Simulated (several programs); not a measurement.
## What each method gives for Ca3PbO (antiperovskite)

Ca3PbO in the antiperovskite structure, relaxed with r2SCAN in the unnamed code, was computed with several methods. It is cubic, Pm-3m (No. 221); conventional cell a = 4.837 Å, 22.64 Å³ an atom. Pb has 12 Ca at 3.42 Å; O has 6 Ca at 2.42 Å; Ca has 2 O at 2.42 Å and 4 Pb at 3.42 Å. The structure was generated, not taken from experiment, and needn't be the ground state; spin polarisation is off.

```yaml
crystal:
  lattice:
    - [4.83727, 0.00000, 0.00000]
    - [0.00000, 4.83727, 0.00000]
    - [0.00000, 0.00000, 4.83727]
  atoms:
    - { symbol: Pb, position: [0.00000, 0.00000, 0.00000] }
    - { symbol: O, position: [0.50000, 0.50000, 0.50000] }
    - { symbol: Ca, position: [0.50000, 0.50000, 0.00000] }
    - { symbol: Ca, position: [0.50000, 0.00000, 0.50000] }
    - { symbol: Ca, position: [0.00000, 0.50000, 0.50000] }
```

Gaps and times are for a single point on this cell; volume and bulk modulus come from each method's own relaxation or energy curve at fixed shape. Times are rough, from shared hosts (AMD EPYC 7R13 Processor; Intel Xeon 6975P-C; Intel Xeon Platinum 8375C CPU @ 2.90GHz). PM6 (MOPAC), PM7 (MOPAC), GFN1-xTB (tblite), GFN2-xTB (tblite) treat a cluster of cells at its zone centre, which samples few k points: where these miss a band edge, the gap comes out too large for that reason alone. Gaps from k meshes are read at a limited set of points (mesh, symmetry points, PBE's band edges), so each method's own least gap may be somewhat smaller. xTB and the PM methods were fitted mostly to molecules, and can miss a solid's gap by electronvolts. Minimal bases can be far off for gaps. Times of the plane-wave ladder aren't listed, since it ran on unlike processors and cards. d marks a direct gap, i an indirect one (no mark: not told apart), a dash a value that wasn't computed or didn't pass its checks.

| method | kind | gap (eV) | own volume (Å³/atom) | bulk modulus (GPa) | atoms computed | processor time |
| --- | --- | --- | --- | --- | --- | --- |
| PBEsol | semilocal | – | 22.12 | – | 5 | – |
| light PBE (260 eV and a coarse mesh) | light plane-wave | overlap 0.05 | – | – | 5 | 0.75 s |
| PM7 (MOPAC) | semi-empirical | 3.73 | – | – | cluster | – |
| GFN1-xTB (tblite) | tight binding | 0.06 | 24.61 | 34 | cluster | – |
| PBE | semilocal | overlap 0.07 | 23.12 | 52 | 5 | – |
| LDA | semilocal | overlap 0.08 | 21.13 | – | 5 | – |
| r2SCAN | semilocal | 0.19 d | 22.64 | 58 | 5 | – |
| GFN2-xTB (tblite) | tight binding | 0 | 20.61 | 41 | cluster | – |
| PBE/SZV (CP2K) | small basis | 0.08 i | 31.26 | 23 | 5 | – |
| PM6 (MOPAC) | semi-empirical | 2.71 | – | – | cluster | – |
| PBE/DZVP (CP2K) | small basis | overlap 0.08 | 23.56 | 48 | 5 | – |
| PBE+SOC | semilocal | 0.18 i | – | – | 5 | – |
| HSE06 | hybrid | 0.44 d | – | – | 5 | – |
| PBE0 | hybrid | 1.01 d | – | – | 5 | – |

Against HSE06 (0.44 eV) and with closed or daggered gaps left aside, the nearest gap at the points sampled is that of r2SCAN (-0.25 eV) and the farthest that of PM7 (MOPAC) (+3.29 eV). HSE06 is only a yardstick of convenience, and nearness to it can be luck.

Volumes against r2SCAN's: PBEsol -2.3 %, GFN1-xTB (tblite) +8.7 %, PBE +2.1 %, LDA -6.7 %, GFN2-xTB (tblite) -9.0 %, PBE/SZV (CP2K) +38.1 %, PBE/DZVP (CP2K) +4.1 %.

With PBE the bands overlap or touch, or nearly. Semilocal functionals can close a real gap, so this doesn't show a metal; small gaps of other methods may in turn close between the points read or with spin-orbit coupling, and the solid may be a semimetal.

Only the rows marked +SOC include spin-orbit coupling.
